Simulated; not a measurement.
# GaSb: the cell at several levels of theory, part 2 of 2

The system is GaSb as a honeycomb monolayer, a generated structure that needn't be the ground state.

Plane waves.

**4. Relaxation with PBEsol**

It starts from the cell of step 2.

input.yaml reads:

```yaml
crystal:
  lattice:
    - [4.3739159797, 0.0, 0.0]
    - [-2.1869579899, 3.7879223525, 0.0]
    - [0.0, 0.0, 24.6]
  atoms:
    - { symbol: Ga, position: [0.3333333333, 0.6666666667, 0.3191226632] }
    - { symbol: Sb, position: [0.6666666667, 0.3333333333, 0.3475440034] }
  periodic: [true, true, false]
kpoints:
  mp_grid: { grid: [6, 6, 1] }
hamiltonian:
  xc: pbesol
scf:
  occupations: { method: fermi_dirac, width: 0.02 }
relax:
  f_tol: 0.005
  cell: {}
```

The log of the run (excerpt; [...] marks lines left out):

```text
[...]
Pseudopotentials: kind: paw
Pseudopotential: Ga, paw, valence charge 13, recommended cutoff 420 eV (normal), Ga.paw
Pseudopotential: Sb, paw, valence charge 15, recommended cutoff 420 eV (normal), Sb.paw
Functional definition: PBEsol
[...]
Crystal: 2 atoms, lattice volume = 407.574 Å³
Basis set: ecut = 420 eV, 8033 PW (Γ), exchange–correlation on 60×60×360 points (8 copies of the dense FFT grid, shifted against one another)
Bands: 18, of which v1, the nominal top of the filled ones, is band 14 counted from 1 (13 counted from 0)
Symmetry: 6 space group operations
Space group: P3m1 (ITA 156), of the structure as read, at distance tolerance 7.4e-5 Å
k-points: 7 of 36 (time reversal used)
[...]
SCF iter   1: F=—  HF=-10150.567815 eV  |F-HF|=—  |Δ(HF+E_count)|=         —  Δρ=1.27e-3  dr2=1.90e-2  ethr=1.77e-3  ⟨swp⟩=10.9  Hψ=900  notcnv=0
[...]
  P = ½ c Tr σ = 0.0004 N/m
--- Band table (eV; the first three rows and the last of 7) ---
  k-point 0: bands = ["-32.9568", "-32.9568", "-32.9120", "-32.9076", "-32.9076", "-19.5542", "-19.4956", "-19.4956", "-19.4392", "-19.4392", "-15.0605", "-7.4858", "-4.9798", "-4.9798", "-3.9846", "-1.9210", "-0.7227", "-0.7227"]
[...]
  ° read free of the cell's end (the report's vacuum.weakly_bound_levels)
--- Relaxed structure (4 steps of the walk, 4 accepted, 1 SCFs on fresh bases) ---
  F+E_penalty+E_count = -10150.58128466 eV   max|allowed force component| = 5.351e-4 eV/Å   (the final SCF, on the basis selected at the relaxed cell)
  cell:  # Å, volume = 395.8418 Å³
    - [4.310502986941745, 2.8449037285838632e-11, -1.1820120989383202e-127]
    - [-2.15525149349551, 3.7330050897660287, 1.2628889919487746e-128]
    - [-6.647932371932629e-127, -3.018024350330384e-127, 24.6]
  atoms:
    - { symbol: Ga, position: [0.33333333333333326, 0.6666666666666666, 0.31958899530808793] }
    - { symbol: Sb, position: [0.6666666666666667, 0.33333333333333337, 0.3470776712919122] }
```

Run time: 12 s. Hardware: 1 × NVIDIA H100 80GB HBM3 with 2 threads of AMD EPYC 7R13 (Zen 3), shared host; peak host memory 1.3 GiB.

Step by step:

```
step  energy change (meV/atom)  largest force (eV/Å)  area (Å²/atom)
   1                       0.0                0.1422           8.284
   2                      -6.6                0.0491           8.137
   3                      -7.8                0.0188           8.058
   4                      -7.8                0.0006           8.046
   5                      -7.7                0.0005           8.046
```

The table lists every geometry solved, with passes on a fresh basis, whose energies don't compare exactly with the rows above.

|  | before | after | change |
| --- | --- | --- | --- |
| a (Å) | 4.374 | 4.311 | -1.45 % |
| area (Å²/atom) | 8.284 | 8.046 | -2.88 % |
| shortest distance (Å) | 2.620 | 2.579 | -1.58 % |
| thickness (Å) | 0.699 | 0.676 | -0.023 Å |

**5. Relaxing with LDA**

The cell of step 2 is the starting point.

Edit input.yaml of step 4 so:

```diff
@@ -12,3 +12,3 @@
 hamiltonian:
-  xc: pbesol
+  xc: lda
 scf:
```

The log of the run:

```text
[... 4 set-up lines as earlier in the session ...]
Functional definition: SPW92
  exchange = slater_x
  correlation = pw_c
Crystal: 2 atoms, lattice volume = 407.574 Å³
Basis set: ecut = 420 eV, 8033 PW (Γ)
Bands: 18, of which v1, the nominal top of the filled ones, is band 14 counted from 1 (13 counted from 0)
[... 2 set-up lines as earlier in the session ...]
k-points: 7 of 36 (time reversal used)
[... 3 set-up lines as earlier in the session ...]
PAW frozen core: Ga, regenerated for the run's functional, and the local potential with it (the file was generated under x = pbe(κ = 0.804, μ = 0.2195149727645171), c = pbe(β = 0.06672455060314922))
PAW frozen core: Sb, regenerated for the run's functional, and the local potential with it (the file was generated under x = pbe(κ = 0.804, μ = 0.2195149727645171), c = pbe(β = 0.06672455060314922))
[... 4 set-up lines as earlier in the session ...]
Functional: x = slater, c = lda
SCF iter   1: F=—  HF=-10041.955150 eV  |F-HF|=—  |Δ(HF+E_count)|=         —  Δρ=2.34e-3  dr2=1.91e-2  ethr=1.77e-3  ⟨swp⟩=10.3  Hψ=888  notcnv=0
preconditioner: auto → Resta (q_TF=auto, 1.746 Å⁻¹)  ε∞=1.3  [insulator: Δε(μ)=0.705 eV  Ē_g=13.745 eV  σ=0.020 eV  W_gap=1.00  n_scr=42 (ndim 8)  ℏωp=7.8 eV  f_vac=0.793  D(μ)=0.00/eV (n_scr^D=0)  ε∞_Penn≈1.3  vacuum switching on, ρ_ref=1.4e-2 e/Å³]
SCF iter   2: F=—  HF=-10041.952171 eV  |F-HF|=—  |Δ(HF+E_count)|=   2.98e-3  Δρ=1.15e-3  dr2=1.24e-2  ethr=6.81e-5  ⟨swp⟩=5.0  Hψ=399  notcnv=0
SCF iter   3: F=—  HF=-10041.951336 eV  |F-HF|=—  |Δ(HF+E_count)|=   8.35e-4  Δρ=6.75e-4  dr2=3.39e-3  ethr=4.43e-5  ⟨swp⟩=4.4  Hψ=272  notcnv=0
SCF iter   4: F=—  HF=-10041.951285 eV  |F-HF|=—  |Δ(HF+E_count)|=   5.15e-5  Δρ=3.36e-4  dr2=5.44e-4  ethr=1.21e-5  ⟨swp⟩=3.6  Hψ=179  notcnv=0
SCF iter   5: F=—  HF=-10041.951449 eV  |F-HF|=—  |Δ(HF+E_count)|=   1.64e-4  Δρ=7.38e-5  dr2=3.60e-5  ethr=1.94e-6  ⟨swp⟩=3.6  Hψ=216  notcnv=0
SCF iter   6: F=—  HF=-10041.951702 eV  |F-HF|=—  |Δ(HF+E_count)|=   2.53e-4  Δρ=9.08e-6  dr2=7.80e-7  ethr=1.29e-7  ⟨swp⟩=3.7  Hψ=264  notcnv=0
SCF iter   7: F=-10041.951708 eV  HF=-10041.951708 eV  |F-HF|=4.33e-9  |Δ(HF+E_count)|=   5.54e-6  Δρ=2.66e-6  dr2=4.12e-8  ethr=3.57e-10  ⟨swp⟩=5.0  Hψ=725  notcnv=0
SCF 1 converged in 7 iterations: F = -10041.951708 eV  dr2 = 4.12e-8
relax step   1: F+E_penalty+E_count = -10041.95170798 eV  Δ(F+E_penalty+E_count) = +0.000e0 eV  max|allowed force component| = 2.508e-1 eV/Å  Δτ_max = 0.0000 Å  P = -1.501 N/m  Ω = 407.574 Å³  fix = [c, alpha, beta]  reactions: c +0.000 N/m  (7 SCF iters, dr2 threshold 1.00e-7 eV, accepted)
Crystal: 2 atoms, lattice volume = 395.477 Å³
Basis set: ecut = 420 eV, 7697 PW (Γ)
[... 2 set-up lines as earlier in the session ...]
iter 1 solved again at ethr=1.15e-5 eV; its pass at ethr=3.10e-3 eV (dr2=3.21e-3 eV) is discarded
SCF iter   1: F=—  HF=-10041.991180 eV  |F-HF|=—  |Δ(HF+E_count)|=         —  Δρ=9.96e-4  dr2=2.99e-3  ethr=1.15e-5  ⟨swp⟩=4.0  Hψ=1120  notcnv=0
preconditioner: auto → Resta (q_TF=auto, 1.755 Å⁻¹)  ε∞=1.3  [insulator: Δε(μ)=0.719 eV  Ē_g=13.953 eV  σ=0.020 eV  W_gap=1.00  n_scr=30 (ndim 8)  ℏωp=7.9 eV  f_vac=0.795  D(μ)=0.00/eV (n_scr^D=0)  ε∞_Penn≈1.3  vacuum switching on, ρ_ref=1.4e-2 e/Å³]
SCF iter   2: F=—  HF=-10041.990588 eV  |F-HF|=—  |Δ(HF+E_count)|=   5.93e-4  Δρ=4.60e-4  dr2=6.88e-4  ethr=1.07e-5  ⟨swp⟩=2.9  Hψ=217  notcnv=0
SCF iter   3: F=—  HF=-10041.990602 eV  |F-HF|=—  |Δ(HF+E_count)|=   1.41e-5  Δρ=2.16e-4  dr2=6.18e-4  ethr=2.46e-6  ⟨swp⟩=2.9  Hψ=242  notcnv=0
SCF iter   4: F=—  HF=-10041.990534 eV  |F-HF|=—  |Δ(HF+E_count)|=   6.78e-5  Δρ=6.01e-5  dr2=4.08e-5  ethr=2.21e-6  ⟨swp⟩=3.3  Hψ=218  notcnv=0
SCF iter   5: F=—  HF=-10041.990744 eV  |F-HF|=—  |Δ(HF+E_count)|=   2.10e-4  Δρ=2.60e-5  dr2=1.20e-6  ethr=1.46e-7  ⟨swp⟩=3.4  Hψ=228  notcnv=0
SCF iter   6: F=-10041.990744 eV  HF=-10041.990744 eV  |F-HF|=1.00e-7  |Δ(HF+E_count)|=   3.60e-7  Δρ=5.45e-6  dr2=8.65e-8  ethr=7.14e-10  ⟨swp⟩=6.9  Hψ=604  notcnv=0
SCF 2 converged in 6 iterations: F = -10041.990744 eV  dr2 = 8.65e-8
relax step   2: F+E_penalty+E_count = -10041.99074416 eV  Δ(F+E_penalty+E_count) = -3.904e-2 eV  max|allowed force component| = 8.260e-2 eV/Å  Δτ_max = 0.0496 Å  P = -0.457 N/m  Ω = 395.477 Å³  energy of the carried Pulay correction = +2.992e-4 eV  fix = [c, alpha, beta]  reactions: c -0.000 N/m  (6 SCF iters, dr2 threshold 2.00e-7 eV, accepted)
Crystal: 2 atoms, lattice volume = 388.940 Å³
Basis set: ecut = 420 eV, 7589 PW (Γ)
iter 1 solved again at ethr=5.11e-6 eV; its pass at ethr=3.10e-3 eV (dr2=1.43e-3 eV) is discarded
SCF iter   1: F=—  HF=-10041.997474 eV  |F-HF|=—  |Δ(HF+E_count)|=         —  Δρ=4.47e-4  dr2=1.49e-3  ethr=5.11e-6  ⟨swp⟩=4.0  Hψ=1047  notcnv=0
preconditioner: auto → Resta (q_TF=auto, 1.760 Å⁻¹)  ε∞=1.3  [insulator: Δε(μ)=0.936 eV  Ē_g=14.018 eV  σ=0.020 eV  W_gap=1.00  n_scr=30 (ndim 8)  ℏωp=8.0 eV  f_vac=0.794  D(μ)=0.00/eV (n_scr^D=0)  ε∞_Penn≈1.3  vacuum switching on, ρ_ref=1.4e-2 e/Å³]
SCF iter   2: F=—  HF=-10041.996920 eV  |F-HF|=—  |Δ(HF+E_count)|=   5.53e-4  Δρ=1.90e-4  dr2=1.88e-4  ethr=5.11e-6  ⟨swp⟩=2.3  Hψ=186  notcnv=0
SCF iter   3: F=—  HF=-10041.997159 eV  |F-HF|=—  |Δ(HF+E_count)|=   2.38e-4  Δρ=9.20e-5  dr2=1.71e-4  ethr=6.71e-7  ⟨swp⟩=2.7  Hψ=229  notcnv=0
SCF iter   4: F=—  HF=-10041.997130 eV  |F-HF|=—  |Δ(HF+E_count)|=   2.87e-5  Δρ=4.31e-5  dr2=6.82e-6  ethr=6.11e-7  ⟨swp⟩=2.4  Hψ=151  notcnv=0
SCF iter   5: F=—  HF=-10041.997128 eV  |F-HF|=—  |Δ(HF+E_count)|=   1.59e-6  Δρ=9.82e-6  dr2=3.91e-7  ethr=2.43e-8  ⟨swp⟩=3.4  Hψ=291  notcnv=0
SCF iter   6: F=-10041.997128 eV  HF=-10041.997128 eV  |F-HF|=2.43e-8  |Δ(HF+E_count)|=   1.81e-7  Δρ=4.15e-6  dr2=6.36e-8  ethr=7.14e-10  ⟨swp⟩=6.6  Hψ=549  notcnv=0
SCF 3 converged in 6 iterations: F = -10041.997128 eV  dr2 = 6.36e-8
relax step   3: F+E_penalty+E_count = -10041.99712807 eV  Δ(F+E_penalty+E_count) = -6.384e-3 eV  max|allowed force component| = 4.168e-2 eV/Å  Δτ_max = 0.0181 Å  P = -0.018 N/m  Ω = 388.940 Å³  energy of the carried Pulay correction = +4.646e-4 eV  fix = [c, alpha, beta]  reactions: c -0.000 N/m  (6 SCF iters, dr2 threshold 2.00e-7 eV, accepted)
Crystal: 2 atoms, lattice volume = 388.053 Å³
iter 1 solved again at ethr=5.10e-7 eV; its pass at ethr=3.10e-3 eV (dr2=1.43e-4 eV) is discarded
SCF iter   1: F=—  HF=-10041.997326 eV  |F-HF|=—  |Δ(HF+E_count)|=         —  Δρ=1.71e-4  dr2=1.50e-4  ethr=5.10e-7  ⟨swp⟩=3.1  Hψ=970  notcnv=0
preconditioner: auto → Resta (q_TF=auto, 1.760 Å⁻¹)  ε∞=1.3  [insulator: Δε(μ)=1.013 eV  Ē_g=13.991 eV  σ=0.020 eV  W_gap=1.00  n_scr=30 (ndim 8)  ℏωp=8.0 eV  f_vac=0.794  D(μ)=0.00/eV (n_scr^D=0)  ε∞_Penn≈1.3  vacuum switching on, ρ_ref=1.4e-2 e/Å³]
SCF iter   2: F=—  HF=-10041.997305 eV  |F-HF|=—  |Δ(HF+E_count)|=   2.12e-5  Δρ=8.04e-5  dr2=1.85e-5  ethr=5.10e-7  ⟨swp⟩=2.1  Hψ=171  notcnv=0
SCF iter   3: F=—  HF=-10041.997563 eV  |F-HF|=—  |Δ(HF+E_count)|=   2.57e-4  Δρ=2.27e-5  dr2=3.00e-6  ethr=6.60e-8  ⟨swp⟩=3.1  Hψ=234  notcnv=0
SCF iter   4: F=—  HF=-10041.997562 eV  |F-HF|=—  |Δ(HF+E_count)|=   8.39e-7  Δρ=8.40e-6  dr2=9.52e-7  ethr=1.07e-8  ⟨swp⟩=2.7  Hψ=231  notcnv=0
SCF iter   5: F=—  HF=-10041.997562 eV  |F-HF|=—  |Δ(HF+E_count)|=   1.00e-7  Δρ=4.06e-6  dr2=1.52e-7  ethr=3.40e-9  ⟨swp⟩=3.0  Hψ=195  notcnv=0
SCF iter   6: F=-10041.997562 eV  HF=-10041.997562 eV  |F-HF|=2.04e-9  |Δ(HF+E_count)|=   2.43e-8  Δρ=1.46e-6  dr2=9.70e-9  ethr=3.88e-10  ⟨swp⟩=6.0  Hψ=508  notcnv=0
SCF 4 converged in 6 iterations: F = -10041.997562 eV  dr2 = 9.70e-9
relax step   4: F+E_penalty+E_count = -10041.99756173 eV  Δ(F+E_penalty+E_count) = -4.337e-4 eV  max|allowed force component| = 2.237e-3 eV/Å  Δτ_max = 0.0098 Å  P = -0.002 N/m  Ω = 388.053 Å³  energy of the carried Pulay correction = +4.873e-4 eV  fix = [c, alpha, beta]  reactions: c -0.000 N/m  (6 SCF iters, dr2 threshold 1.09e-7 eV, accepted)
[... 1 set-up line as earlier in the session ...]
iter 1 solved again at ethr=1.85e-7 eV; its pass at ethr=3.10e-3 eV (dr2=5.17e-5 eV) is discarded
SCF iter   1: F=—  HF=-10041.996865 eV  |F-HF|=—  |Δ(HF+E_count)|=         —  Δρ=1.90e-5  dr2=2.96e-7  ethr=1.85e-7  ⟨swp⟩=5.9  Hψ=1445  notcnv=0
preconditioner: auto → Resta (q_TF=auto, 1.760 Å⁻¹)  ε∞=1.3  [insulator: Δε(μ)=1.013 eV  Ē_g=13.982 eV  σ=0.020 eV  W_gap=1.00  n_scr=30 (ndim 8)  ℏωp=8.0 eV  f_vac=0.794  D(μ)=0.00/eV (n_scr^D=0)  ε∞_Penn≈1.3  vacuum switching on, ρ_ref=1.4e-2 e/Å³]
SCF iter   2: F=—  HF=-10041.997052 eV  |F-HF|=—  |Δ(HF+E_count)|=   1.87e-4  Δρ=1.22e-5  dr2=1.91e-7  ethr=1.06e-9  ⟨swp⟩=3.3  Hψ=300  notcnv=0
SCF iter   3: F=—  HF=-10041.997052 eV  |F-HF|=—  |Δ(HF+E_count)|=   3.61e-8  Δρ=2.69e-6  dr2=2.85e-8  ethr=6.82e-10  ⟨swp⟩=2.1  Hψ=191  notcnv=0
SCF iter   4: F=—  HF=-10041.997052 eV  |F-HF|=—  |Δ(HF+E_count)|=   2.60e-8  Δρ=4.93e-7  dr2=3.61e-9  ethr=1.02e-10  ⟨swp⟩=3.6  Hψ=264  notcnv=0
SCF iter   5: F=—  HF=-10041.997052 eV  |F-HF|=—  |Δ(HF+E_count)|=  6.53e-10  Δρ=2.46e-7  dr2=8.10e-10  ethr=1.29e-11  ⟨swp⟩=3.4  Hψ=234  notcnv=0
SCF iter   6: F=—  HF=-10041.997052 eV  |F-HF|=—  |Δ(HF+E_count)|=  8.91e-11  Δρ=1.22e-7  dr2=6.20e-11  ethr=2.89e-12  ⟨swp⟩=2.3  Hψ=160  notcnv=0
SCF iter   7: F=-10041.997052 eV  HF=-10041.997052 eV  |F-HF|=1.46e-11  |Δ(HF+E_count)|=  1.09e-11  Δρ=3.35e-8  dr2=7.04e-12  ethr=1.00e-12  ⟨swp⟩=10.7  Hψ=829  notcnv=0
SCF 5 converged in 7 iterations: F = -10041.997052 eV  dr2 = 7.04e-12
relax step   5: F+E_penalty+E_count = -10041.99705235 eV  Δ(F+E_penalty+E_count) = +5.094e-4 eV  max|allowed force component| = 2.140e-3 eV/Å  Δτ_max = 0.0000 Å  P = -0.001 N/m  Ω = 388.053 Å³  fix = [c, alpha, beta]  reactions: c -0.000 N/m  stress off target by 9.79e-4 N/m on what of the cell is left free  SCF on the basis re-selected at this cell (its energy is not comparable with the rows above)  (7 SCF iters)
basis re-selected at this cell: Δ(F+E_penalty+E_count) = +5.094e-4 eV, ΔP = +0.001 N/m vs the last step (what re-selecting the basis moved, of the pressure what is left beyond the Pulay correction that the steps carried, after the strain that the cell walked since its last selection, with what the two solves' SCF thresholds leave and, on support functions, any second-order correction that the steps lacked; it is no measure of the basis error at this ecutwfc). This SCF's stress stands 9.79e-4 N/m from its target on what of the cell is left free (relax.cell.stress_2d_tol is 5.00e-2 N/m) and its largest allowed force component is 2.14e-3 eV/Å (relax.f_tol is 5.00e-3 eV/Å): within both
SCF converged after 7 iterations
Free energy (F): -10041.997052 eV
Harris-Foulkes:  -10041.997052 eV  (|F-HF|=1.46e-11)
Internal energy: -10041.997052 eV  (E = F + TS)
E sigma→0 (E₀):  -10041.997052 eV
Fermi energy:    -4.628087 eV
--- Per-component energies (eV) ---
  E_band       = -603.037988
  E_kinetic    = 324.026051
  E_local      = -28253.033735  (includes V_loc(G=0)·N_el)
  E_nonlocal   = 792.124388
  E_hartree    = 13797.888445
  E_xc         = -205.748796
  E_vxc        = -154.622289  (∫ρ·V_xc dr)
  E_paw        = -6338.260096  (= ΣΔE_a)
  E_vpaw       = -907.309126  (= ΣTr[D̂ρ^β])
  E_aug_tail   = -0.000126  (compensation charges beyond the density's cutoff)
  E_ewald      = 9838.719513
  E_core_change = 2.287303  (= ΣΔE_core)
  E_smearing   = -0.000000  (= −TS)
  E_closure    = 0.000000  (closes the sum)
  Σ components = -10041.997052   (vs F -10041.997052, Δ=0.00e0)
--- Forces (eV/Å), atoms counted from 1 ---
  atom   1  Ga    -0.00000000     0.00000000     0.00219668
  atom   2  Sb     0.00000000    -0.00000000    -0.00208415
  max |Σ_I F_I| component: 1.13e-4 eV/Å
--- 2D stress c σ (N/m, compression-positive) ---
       -0.000979       0.000000      -0.000000
        0.000000      -0.000979      -0.000000
       -0.000000      -0.000000      -0.000000
  P = ½ c Tr σ = -0.0010 N/m
--- Band table (eV; the first three rows and the last of 7) ---
  k-point 0: bands = ["-33.1354", "-33.1354", "-33.0849", "-33.0795", "-33.0795", "-19.8562", "-19.7983", "-19.7983", "-19.7487", "-19.7487", "-15.4173", "-7.6966", "-5.1442", "-5.1442", "-4.1316", "-2.1177", "-0.8324", "-0.8324"]
  k-point 1: bands = ["-33.1357", "-33.1340", "-33.0840", "-33.0800", "-33.0795", "-19.8513", "-19.8028", "-19.7974", "-19.7506", "-19.7441", "-15.1562", "-8.1028", "-6.6345", "-5.6289", "-2.8151", "-2.0044", "-0.6884", "0.0538"]
  k-point 2: bands = ["-33.1365", "-33.1314", "-33.0822", "-33.0808", "-33.0794", "-19.8427", "-19.8106", "-19.7964", "-19.7546", "-19.7340", "-14.4430", "-10.0046", "-6.3187", "-6.2996", "-3.2991", "-2.4025", "-0.1336", "0.9154"]
  k-point 6: bands = ["-33.1337", "-33.1327", "-33.0809", "-33.0806", "-33.0803", "-19.8311", "-19.8179", "-19.7986", "-19.7577", "-19.7272", "-13.5037", "-11.2551", "-8.1937", "-5.1661", "-3.8626", "-0.4206", "0.9960", "1.4997"]
--- Relaxed structure (4 steps of the walk, 4 accepted, 1 SCFs on fresh bases) ---
  F+E_penalty+E_count = -10041.99705235 eV   max|allowed force component| = 2.140e-3 eV/Å   (the final SCF, on the basis selected at the relaxed cell)
  cell:  # Å, volume = 388.0532 Å³
    - [4.267885312647925, 2.816776057606446e-11, -3.0951700304204973e-127]
    - [-2.1339426563483563, 3.69609710117751, 4.850920217932129e-130]
    - [-1.7408012202525972e-126, -1.0019017077397251e-126, 24.6]
  atoms:
    - { symbol: Ga, position: [0.33333333333333326, 0.6666666666666666, 0.3200048655127433] }
    - { symbol: Sb, position: [0.6666666666666666, 0.33333333333333337, 0.3466618010872568] }
```

Run time: 6.5 s. Hardware: 1 × NVIDIA H100 80GB HBM3 with 2 threads of AMD EPYC 7R13 (Zen 3), shared host; peak host memory 1.3 GiB.

Step by step:

```
step  energy change (meV/atom)  largest force (eV/Å)  area (Å²/atom)
   1                       0.0                0.2508           8.284
   2                     -19.5                0.0826           8.038
   3                     -22.7                0.0417           7.905
   4                     -22.9                0.0022           7.887
   5                     -22.7                0.0021           7.887
```

The table lists every geometry solved, with passes on a fresh basis, whose energies don't compare exactly with the rows above.

|  | before | after | change |
| --- | --- | --- | --- |
| a (Å) | 4.374 | 4.268 | -2.42 % |
| area (Å²/atom) | 8.284 | 7.887 | -4.79 % |
| shortest distance (Å) | 2.620 | 2.550 | -2.69 % |
| thickness (Å) | 0.699 | 0.656 | -0.043 Å |

**6. HSE06: cell and atoms**

It starts from the cell of step 3.

input.yaml reads:

```yaml
crystal:
  lattice:
    - [4.3260952118, 0.0, 0.0]
    - [-2.1630476059, 3.7465083526, 0.0]
    - [0.0, 0.0, 24.6]
  atoms:
    - { symbol: Ga, position: [0.3333333333, 0.6666666667, 0.320217401] }
    - { symbol: Sb, position: [0.6666666667, 0.3333333333, 0.3464492656] }
  periodic: [true, true, false]
kpoints:
  mp_grid: { grid: [6, 6, 1] }
hamiltonian:
  xc: hse06
scf:
  occupations: { method: fermi_dirac, width: 0.02 }
relax:
  f_tol: 0.005
  cell: {}
```

The log of the run (excerpt; [...] marks lines left out):

```text
[...]
[... 3 set-up lines as earlier in the session ...]
Functional definition: HSE06
[...]
Crystal: 2 atoms, lattice volume = 398.711 Å³
Basis set: ecut = 420 eV, 7781 PW (Γ), exchange–correlation on 60×60×360 points (8 copies of the dense FFT grid, shifted against one another)
Bands: 18, of which v1, the nominal top of the filled ones, is band 14 counted from 1 (13 counted from 0)
[... 2 set-up lines as earlier in the session ...]
k-points: 7 of 36 (time reversal used)
[...]
SCF iter   1: F=—  HF=-10267.038081 eV  |F-HF|=—  |Δ(HF+E_count)|=         —  Δρ=9.55e-4  dr2=1.28e-2  ethr=1.77e-3  ⟨swp⟩=12.9  Hψ=590  notcnv=1
[...]
Frozen-core exchange: fock
[...]
  the weakly bound empty levels are not read free of the cell's end (exact_exchange)
  guard bands above this table: 2 of the run's 18 bands. The solve was not asked for them (output.publish_guard_bands: true or output.eigenvalues: true publishes all)
--- Relaxed structure (2 steps of the walk, 2 accepted, 1 SCFs on fresh bases) ---
  F+E_penalty+E_count = -10271.77822170 eV   max|allowed force component| = 3.162e-4 eV/Å   (the final SCF, on the basis selected at the relaxed cell)
  cell:  # Å, volume = 399.7117 Å³
    - [4.3315222047825355, -1.3362410142081828e-66, 1.398329587680326e-82]
    - [-2.1657611023912677, 3.751208266398058, -1.3401324318252152e-82]
    - [7.951491165323834e-82, -4.2086664196199565e-82, 24.6]
  atoms:
    - { symbol: Ga, position: [0.33333333333333315, 0.6666666666666664, 0.3201939564391954] }
    - { symbol: Sb, position: [0.6666666666666666, 0.3333333333333332, 0.34647271016080466] }
```

Wall time 58 s (1 × NVIDIA H100 80GB HBM3 with 2 threads of AMD EPYC 7R13 (Zen 3), shared host); peak host memory 3.5 GiB.

Step by step:

```csv
step,energy change (meV/atom),largest force (eV/Å),area (Å²/atom)
1,0.0,0.0105,8.104
2,-0.1,0.0003,8.124
3,-0.1,0.0003,8.124
```

The table lists every geometry solved, with passes on a fresh basis, whose energies don't compare exactly with the rows above.

```
                       before  after    change
                a (Å)   4.326  4.332   +0.13 %
       area (Å²/atom)   8.104  8.124   +0.25 %
shortest distance (Å)   2.580  2.583   +0.13 %
        thickness (Å)   0.645  0.646  +0.001 Å
```

**7. The cells side by side**

This closing draws on all 2 parts.

```
 level  a (Å)  area (Å²/atom)  SCF geometries
   PBE  4.374           8.284               7
r2SCAN  4.326           8.104               5
PBEsol  4.311           8.046               5
   LDA  4.268           7.887               5
 HSE06  4.332           8.124               3
```

In words: The first relaxation changed the area by +7.5 % from the start. LDA gives the smallest cell and PBE the largest; they differ by 5.0 % in area, a mean of 2.5 % in length.
